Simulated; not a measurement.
Input and command of a plane-wave DFT calculation:

```yaml
crystal:
  lattice:
    - [3.6146154899, 0.0, 0.0]
    - [-1.8073077449, 3.1303488392, 0.0]
    - [0.0, 0.0, 6.0327752912]
  atoms:
    - { symbol: Al, position: [0.0, 0.0, 0.9414807777] }
    - { symbol: Ga, position: [0.6666666667, 0.3333333333, 0.5383692891] }
    - { symbol: As, position: [0.6666666667, 0.3333333333, 0.1281947107] }
    - { symbol: "N", position: [0.0, 0.0, 0.6283552325] }
basis:
  ecutwfc: 420
kpoints:
  mp_grid: { grid: [12, 12, 8] }
hamiltonian:
  xc: pbe
scf:
  occupations: { method: gaussian, width: 0.1 }
output:
  forces: true
  stress: true
  eigenvalues: true
  write_density: true
  write_potential: true
  elf: true
  volumetric_format: npy
relax:
  adjacent_minimum: "off"
  f_tol: 0.005
  max_steps: 80
  cell: { stress_tol: 0.05 }
```

```bash
dft run input.yaml --threads 2 --pin off --max-ram 7168MiB --backend cpu --events-out ev --progress --plain --runs-dir out
```

Processor: Arm Neoverse V2, 2 threads, on a host shared with other jobs.

Estimate time, memory and problem size.

About 41 s on 2 threads of Arm Neoverse V2 (shared host), peak memory 0.53 GiB. It solves 22 bands at 131 k points (the mesh reduced by symmetry) with about 1305 plane waves (on the last cell), in 22 SCF iterations over 3 ionic steps.
